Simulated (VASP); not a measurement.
# Au (Fm-3m) in VASP: further runs

Aim: see how the results for Au move with the level of theory and the settings. Levels: LDA, PBEsol, PBE. Tasks: single point.

Everything below comes from runs of VASP 6.6.1. Logs are shortened: lines on timing, memory, paths and dates and some standing lists are left out, and cuts for length are marked.

## 1. Starting point

Symmetry: Fm-3m, No. 225, cubic system. Conventional cell: a = 4.051 Å, b = 4.051 Å, c = 4.051 Å, α = 90.00°, β = 90.00°, γ = 90.00°. Au (site symmetry m-3m) is surrounded by 12 Au at 2.86 Å.

The cell was built by a generator and needn't be a form met in nature.

## 2. Single point, LDA

INCAR reads:

```
PREC = Accurate
ENCUT = 320
EDIFF = 1E-6
ISMEAR = -1
SIGMA = 0.05
LREAL = F
LASPH = T
NELM = 80
ALGO = Normal
ISIF = 2
LWAVE = F
LCHARG = F
NBANDS = 198
```

KPOINTS reads:

```
regular mesh
0
Gamma
  5 5 5
```

POSCAR reads:

```
Au
1.0
    8.1020000000      0.0000000000      0.0000000000
    0.0000000000      8.1020000000      0.0000000000
    0.0000000000      0.0000000000      8.1020000000
Au
32
Direct
    0.0000000000      0.0000000000      0.0000000000
    0.0000000000      0.0000000000      0.5000000000
    0.0000000000      0.5000000000      0.0000000000
    0.0000000000      0.5000000000      0.5000000000
    0.5000000000      0.0000000000      0.0000000000
    0.5000000000      0.0000000000      0.5000000000
    0.5000000000      0.5000000000      0.0000000000
    0.5000000000      0.5000000000      0.5000000000
    0.0000000000      0.2500000000      0.2500000000
    0.0000000000      0.2500000000      0.7500000000
    0.0000000000      0.7500000000      0.2500000000
    0.0000000000      0.7500000000      0.7500000000
    0.5000000000      0.2500000000      0.2500000000
    0.5000000000      0.2500000000      0.7500000000
    0.5000000000      0.7500000000      0.2500000000
    0.5000000000      0.7500000000      0.7500000000
    0.2500000000      0.0000000000      0.2500000000
    0.2500000000      0.0000000000      0.7500000000
    0.2500000000      0.5000000000      0.2500000000
    0.2500000000      0.5000000000      0.7500000000
    0.7500000000      0.0000000000      0.2500000000
    0.7500000000      0.0000000000      0.7500000000
    0.7500000000      0.5000000000      0.2500000000
    0.7500000000      0.5000000000      0.7500000000
    0.2500000000      0.2500000000      0.0000000000
    0.2500000000      0.2500000000      0.5000000000
    0.2500000000      0.7500000000      0.0000000000
    0.2500000000      0.7500000000      0.5000000000
    0.7500000000      0.2500000000      0.0000000000
    0.7500000000      0.2500000000      0.5000000000
    0.7500000000      0.7500000000      0.0000000000
    0.7500000000      0.7500000000      0.5000000000
```

Potentials or basis: VASP PAW LDA potentials, release 64 (Au).

Started as:

```console
cat potpaw_LDA.64/Au/POTCAR > POTCAR
mpirun -np 1 vasp_std > vasp.out
```

OUTCAR:

```text
PREC = Accurate
   ENCUT = 320
   EDIFF = 1E-6
   ISMEAR = -1
   LREAL = F
   LASPH = T
   NELM = 80
   ISIF = 2

 ion  position               nearest neighbor table
   1  0.000  0.000  0.000-   9 2.86  10 2.86  11 2.86  12 2.86  17 2.86  18 2.86  21 2.86  22 2.86
                            25 2.86  27 2.86  29 2.86  31 2.86
   2  0.000  0.000  0.500-   9 2.86  10 2.86  11 2.86  12 2.86  17 2.86  18 2.86  21 2.86  22 2.86
                            26 2.86  28 2.86  30 2.86  32 2.86
   3  0.000  0.500  0.000-   9 2.86  10 2.86  11 2.86  12 2.86  19 2.86  20 2.86  23 2.86  24 2.86
                            25 2.86  27 2.86  29 2.86  31 2.86
   4  0.000  0.500  0.500-   9 2.86  10 2.86  11 2.86  12 2.86  19 2.86  20 2.86  23 2.86  24 2.86
                            26 2.86  28 2.86  30 2.86  32 2.86
   5  0.500  0.000  0.000-  13 2.86  14 2.86  15 2.86  16 2.86  17 2.86  18 2.86  21 2.86  22 2.86
                            25 2.86  27 2.86  29 2.86  31 2.86
   6  0.500  0.000  0.500-  13 2.86  14 2.86  15 2.86  16 2.86  17 2.86  18 2.86  21 2.86  22 2.86
                            26 2.86  28 2.86  30 2.86  32 2.86
   7  0.500  0.500  0.000-  13 2.86  14 2.86  15 2.86  16 2.86  19 2.86  20 2.86  23 2.86  24 2.86
                            25 2.86  27 2.86  29 2.86  31 2.86
   8  0.500  0.500  0.500-  13 2.86  14 2.86  15 2.86  16 2.86  19 2.86  20 2.86  23 2.86  24 2.86
                            26 2.86  28 2.86  30 2.86  32 2.86
   9  0.000  0.250  0.250-   1 2.86   2 2.86   3 2.86   4 2.86  17 2.86  19 2.86  21 2.86  23 2.86
[... 33 lines left out ...]
  26  0.250  0.250  0.500-   2 2.86   4 2.86   6 2.86   8 2.86   9 2.86  10 2.86  13 2.86  14 2.86
                            17 2.86  18 2.86  19 2.86  20 2.86
  27  0.250  0.750  0.000-   1 2.86   3 2.86   5 2.86   7 2.86  11 2.86  12 2.86  15 2.86  16 2.86
                            17 2.86  18 2.86  19 2.86  20 2.86
  28  0.250  0.750  0.500-   2 2.86   4 2.86   6 2.86   8 2.86  11 2.86  12 2.86  15 2.86  16 2.86
                            17 2.86  18 2.86  19 2.86  20 2.86
  29  0.750  0.250  0.000-   1 2.86   3 2.86   5 2.86   7 2.86   9 2.86  10 2.86  13 2.86  14 2.86
                            21 2.86  22 2.86  23 2.86  24 2.86
  30  0.750  0.250  0.500-   2 2.86   4 2.86   6 2.86   8 2.86   9 2.86  10 2.86  13 2.86  14 2.86
                            21 2.86  22 2.86  23 2.86  24 2.86
  31  0.750  0.750  0.000-   1 2.86   3 2.86   5 2.86   7 2.86  11 2.86  12 2.86  15 2.86  16 2.86
                            21 2.86  22 2.86  23 2.86  24 2.86
  32  0.750  0.750  0.500-   2 2.86   4 2.86   6 2.86   8 2.86  11 2.86  12 2.86  15 2.86  16 2.86
                            21 2.86  22 2.86  23 2.86  24 2.86

  LATTYP: Found a simple cubic cell.
 ALAT       =     8.1020000000

  Lattice vectors:

 A1 = (   8.1020000000,   0.0000000000,   0.0000000000)
 A2 = (   0.0000000000,   8.1020000000,   0.0000000000)
 A3 = (   0.0000000000,   0.0000000000,   8.1020000000)

Analysis of symmetry for initial positions (statically):
=====================================================================
 Subroutine PRICEL returns following result:

  LATTYP: Found a face centered cubic cell.
 ALAT       =     4.0510000000

  Lattice vectors:

 A1 = (   2.0255000000,  -2.0255000000,   0.0000000000)
 A2 = (   2.0255000000,   0.0000000000,   2.0255000000)
 A3 = (   0.0000000000,  -2.0255000000,   2.0255000000)

  32 primitive cells build up your supercell.

 Routine SETGRP: Setting up the symmetry group for a
 simple cubic supercell.

 Subroutine GETGRP returns: Found 48 space group operations
 (whereof 48 operations were pure point group operations)
 out of a pool of 48 trial point group operations.

The static configuration has the point symmetry O_h .

Analysis of symmetry for dynamics (positions and initial velocities):
=====================================================================
 Subroutine PRICEL returns following result:

  LATTYP: Found a face centered cubic cell.
 ALAT       =     4.0510000000

  Lattice vectors:

 A1 = (   2.0255000000,  -2.0255000000,   0.0000000000)
 A2 = (   2.0255000000,   0.0000000000,   2.0255000000)
 A3 = (   0.0000000000,  -2.0255000000,   2.0255000000)

  32 primitive cells build up your supercell.

 Routine SETGRP: Setting up the symmetry group for a
 simple cubic supercell.

 Subroutine GETGRP returns: Found 48 space group operations
 (whereof 48 operations were pure point group operations)
 out of a pool of 48 trial point group operations.

The dynamic configuration has the point symmetry O_h .

 Subroutine INISYM returns: Found 48 space group operations
 (whereof 48 operations are pure point group operations),
 and found    32 'primitive' translations

[... 34 lines left out ...]
     0.000000000  0.000000000  0.024685263     0.000000000  0.000000000  0.200000000

  Length of vectors
     0.024685263  0.024685263  0.024685263

  Shift w.r.t. Gamma in fractional coordinates (k-lattice)
     0.000000000  0.000000000  0.000000000

 Subroutine IBZKPT returns following result:
 ===========================================

 Found     10 irreducible k-points:

 Following reciprocal coordinates:
            Coordinates               Weight
  0.000000  0.000000  0.000000      1.000000
  0.200000  0.000000  0.000000      6.000000
  0.400000  0.000000  0.000000      6.000000
  0.200000  0.200000  0.000000     12.000000
  0.400000  0.200000  0.000000     24.000000
  0.400000  0.400000  0.000000     12.000000
  0.200000  0.200000  0.200000      8.000000
  0.400000  0.200000  0.200000     24.000000
  0.400000  0.400000  0.200000     24.000000
  0.400000  0.400000  0.400000      8.000000
   k-points           NKPTS =     10   k-points in BZ     NKDIM =     10   number of bands    NBANDS=    198
   number of dos      NEDOS =    301   number of ions     NIONS =     32
   total plane-waves  NPLWV = 110592
   dimension x,y,z NGX =    48 NGY =   48 NGZ =   48
   dimension x,y,z NGXF=    96 NGYF=   96 NGZF=   96
   ions per type =              32
   NGX,Y,Z   is equivalent  to a cutoff of   9.85,  9.85,  9.85 a.u.
   NGXF,Y,Z  is equivalent  to a cutoff of  19.70, 19.70, 19.70 a.u.
 SYSTEM =  unknown system
   PREC   = accura    normal or accurate (medium, high low for compatibility)
   ISTART =      0    job   : 0-new  1-cont  2-samecut
   ICHARG =      2    charge: 1-file 2-atom 10-const
   ISPIN  =      1    spin polarized calculation?
   LNONCOLLINEAR =      F non collinear calculations
   LSORBIT =      F    spin-orbit coupling
   LASPH  =      T    aspherical Exc in radial PAW
   ENCUT  =  320.0 eV  23.52 Ry    4.85 a.u.  11.82 11.82 11.82*2*pi/ulx,y,z
   NELM   =     80;   NELMIN=  2; NELMDL= -5     # of ELM steps
   EDIFF  = 0.1E-05   stopping-criterion for ELM
   LREAL  =      F    real-space projection
   EDIFFG = 0.1E-04   stopping-criterion for IOM
   NSW    =      0    number of steps for IOM
   IBRION =     -1    ionic relax: 0-MD 1-quasi-New 2-CG
   NFREE  =      0    steps in history (QN), initial steepest desc. (CG)
   ISIF   =      2    stress and relaxation
   ISYM   =      2    0-nonsym 1-usesym 2-fastsym
   POTIM  = 0.5000    time-step for ionic-motion
   TEBEG  =    0.0;   TEEND  =   0.0 temperature during run
   PSTRESS=    0.0 pullay stress
   NELECT =     352.0000    total number of electrons
   NUPDOWN=      -1.0000    fix difference up-down
   EMIN   =  10.00;   EMAX   =-10.00  energy-range for DOS
   EFERMI =   0.00;   METHOD = LEGACY
   ISMEAR =    -1;   SIGMA  =   0.05  broadening in eV -4-tet -1-fermi 0-gaus
   EFERMI_NEDOS =   21; number of points for ismear=-14 and -15
   IALGO  =     38    algorithm
   IMIX   =      4    mixing-type and parameters
     AMIX     =   0.40;   BMIX     =  1.00
     AMIX_MAG =   1.60;   BMIX_MAG =  1.00
  volume/ion in A,a.u.               =      16.62       112.16
  Fermi-wavevector in a.u.,A,eV,Ry     =   1.426692  2.696056 27.693969  2.035449
  Thomas-Fermi vector in A             =   2.546941
   LORBIT       =      0    0 simple, 1 ext, 2 COOP (PROOUT), +10 PAW based schemes
   GGA     = CA    functional components
   LHFCALC =     F    Hartree Fock is set to
   AEXX    =    0.0000 exact exchange contribution
   IVDW    =     0    specifies the selected vdW correction
   LEPSILON=     F    determine dielectric tensor
   LRPA    =     F    only Hartree local field effects (RPA)
 non-spin polarized calculation
  energy-cutoff  :      320.00
  volume of cell :      531.83
 maximum number of plane-waves:      6931
 NGX is ok and might be reduce to    48
   NGX = 23   NGY = 23   NGZ = 23

 number of electron     352.0000611 magnetization

 Free energy of the ion-electron system (eV)
  ---------------------------------------------------
  ext. energy  EPLUGINS =         0.00000000
  ---------------------------------------------------
  free energy    TOTEN  =      -142.35525495 eV

  energy without entropy =     -142.26693882  energy(sigma->0) =     -142.31109689

 E-fermi :   9.6898     XC(G=0): -13.1288

 val. band max:        9.6287944037   @ k =   0.4000   0.2000   0.2000
 cond. band min:       9.7144341225   @ k =   0.4000   0.4000   0.0000
 fundamental gap:      0.0856397188
 Fermi energy:         9.6898292630

 k-point     1 :       0.0000    0.0000    0.0000
  band No.  band energies     occupation
      1      -0.4697      2.00000
      2       2.0113      2.00000
      3       2.0113      2.00000
      4       2.0113      2.00000
      5       2.0113      2.00000
      6       2.0113      2.00000
[... 1899 lines left out ...]
    187      11.5956      0.00000
    188      11.5956      0.00000
 [bands above 188 left out]

------------------------ aborting loop because EDIFF is reached ----------------------------------------

  FORCE on cell =-STRESS in cart. coord.  units (eV):
  Direction    XX          YY          ZZ          XY          YZ          ZX
  --------------------------------------------------------------------------------------
  -------------------------------------------------------------------------------------
  Total       -2.5453944     -2.5453944     -2.5453944      0.0000000     -0.0000000      0.0000000
  in kB       -7.6681208     -7.6681208     -7.6681208      0.0000000     -0.0000000      0.0000000
  external PRESSURE =      -7.6681208 kB  Pullay stress =       0.0000000 kB

 VOLUME and BASIS-vectors are now :
 -----------------------------------------------------------------------------
  energy-cutoff  :      320.00
  volume of cell :      531.83
      direct lattice vectors                 reciprocal lattice vectors
     8.102000000  0.000000000  0.000000000     0.123426314  0.000000000  0.000000000
     0.000000000  8.102000000  0.000000000     0.000000000  0.123426314  0.000000000
     0.000000000  0.000000000  8.102000000     0.000000000  0.000000000  0.123426314

 POSITION                                       TOTAL-FORCE (eV/Angst)
 -----------------------------------------------------------------------------------
      0.00000      0.00000      0.00000        -0.000000     -0.000000      0.000000
      0.00000      0.00000      4.05100         0.000000     -0.000000      0.000000
      0.00000      4.05100      0.00000         0.000000     -0.000000     -0.000000
      0.00000      4.05100      4.05100        -0.000000     -0.000000      0.000000
      4.05100      0.00000      0.00000         0.000000      0.000000      0.000000
      4.05100      0.00000      4.05100        -0.000000      0.000000      0.000000
[... 24 lines left out ...]
      6.07650      6.07650      0.00000         0.000000      0.000000      0.000000
      6.07650      6.07650      4.05100         0.000000      0.000000     -0.000000
 -----------------------------------------------------------------------------------
    total drift:                                0.000000     -0.000000      0.000000

  FREE ENERGIE OF THE ION-ELECTRON SYSTEM (eV)
  ---------------------------------------------------
  free  energy   TOTEN  =      -142.3552549500 eV

  energy  without entropy=     -142.2669388202  energy(sigma->0) =     -142.31109689
```

It took 5.4 min on 1 thread of Intel Xeon 6975P-C (Granite Rapids), shared host; peak memory 0.46 GiB.

What came out:

- Free energy: -142.3553 eV
- Pressure: -0.8 GPa
- Band gap on the k mesh: none (metal or under the smearing width)

Levels at points of the mesh, in eV from the Fermi level:
```csv
k point,band 174,band 175,band 176,band 177,band 178,band 179
"(0.00, 0.00, 0.00)",-0.23,-0.23,-0.23,-0.23,-0.23,-0.23
```

Spin-orbit coupling is left out, which matters for the levels of Au.

(Part 1 of 3 ends here.)
